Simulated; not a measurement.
# ThH2SO6 — field gradients at the nuclei

The cell is a measured structure from the Crystallography Open Database (COD) whose atoms were relaxed with PBE, the cell held.

Space group Pnma (No. 62); a = 11.6838, b = 6.0470, c = 7.0471 Å.

| site | Wyckoff | site symmetry | x | y | z |
| --- | --- | --- | --- | --- | --- |
| Th | 4c | .m. | 0.0629 | 0.2500 | 0.1482 |
| H | 8d | 1 | 0.8371 | 0.0182 | 0.1672 |
| S | 4c | .m. | 0.8609 | 0.2500 | 0.5530 |
| O17 | 4c | .m. | 0.9770 | 0.2500 | 0.4692 |
| O21 | 8d | 1 | 0.1570 | 0.9505 | 0.3275 |
| O29 | 4c | .m. | 0.2737 | 0.2500 | 0.1017 |
| O33 | 8d | 1 | 0.9110 | 0.0015 | 0.1039 |

One atom of each set is listed.

Level of theory: DFT, r2SCAN, plane waves and PAW, scalar-relativistic, 500 eV cutoff, Γ-centred 2×4×3 k-points, Fermi–Dirac smearing 0.02 eV.

C_Q = eQV_zz/h, which is 24.18 MHz for Q = 1 b and V_zz = 10²¹ V/m²; η = (V_xx − V_yy)/V_zz.

2H: I = 1, Q = 2.858 mb; S-33: I = 3/2, Q = -69.40 mb; ¹⁷O: I = 5/2, Q = -25.58 mb. Nuclear quadrupole moments: year-2017 set (Pyykkö).

(1) Which values are expected at the nuclei?

Results:

(1) 

```json
{"site": "Th", "atoms": "4", "first shell": "8 O at 2.35–2.48 Å", "V_zz (10²¹ V/m²)": "19.63", "η": "0.26", "C_Q (MHz)": "–"}
{"site": "H", "atoms": "8", "first shell": "1 O at 0.98 Å; also 2 O at 2.14–2.27 Å", "V_zz (10²¹ V/m²)": "3.86", "η": "0.03", "C_Q (MHz)": "0.266"}
{"site": "S", "atoms": "4", "first shell": "4 O at 1.48–1.49 Å", "V_zz (10²¹ V/m²)": "0.42", "η": "0.99", "C_Q (MHz)": "-0.707"}
{"site": "O17", "atoms": "4", "first shell": "1 S at 1.48 Å; also 1 Th at 2.47 Å", "V_zz (10²¹ V/m²)": "14.08", "η": "0.11", "C_Q (MHz)": "-8.71"}
{"site": "O21", "atoms": "8", "first shell": "1 S at 1.49 Å; also 1 Th at 2.47 Å", "V_zz (10²¹ V/m²)": "14.20", "η": "0.11", "C_Q (MHz)": "-8.79"}
{"site": "O29", "atoms": "4", "first shell": "1 S at 1.49 Å; also 1 Th at 2.48 Å", "V_zz (10²¹ V/m²)": "14.20", "η": "0.12", "C_Q (MHz)": "-8.78"}
{"site": "O33", "atoms": "8", "first shell": "1 H at 0.98 Å; also 2 Th at 2.35–2.36 Å", "V_zz (10²¹ V/m²)": "11.46", "η": "0.19", "C_Q (MHz)": "-7.09"}
```

At O17, O21 and O29 V_zz points along its bond to S (within 4°) in each case. At H V_zz points along its bond to O (within 1°). At O33 V_zz points along its bond to H (within 1°).

Th has no stable isotope with a ground-state quadrupole moment in the table, so no C_Q is given.

The largest force is 0.7 eV/Å, so the atoms aren't at the calculated equilibrium and relaxing them would move these values. Spin–orbit coupling is left out, which shifts gradients on Th by tens of per cent. The entry's hydrogen positions were far off; the other atoms hardly move on relaxation. Where η is near 1 the sign of V_zz means little.

The run took 4.9 min of wall time (4.9 min of CPU time) and 2.1 GiB at its peak, on 1 thread of Arm Neoverse V1 (aarch64; 8 cores open to the job, memory cap 3.0 GiB, no GPU), a shared host with a load of 0.9 a core.
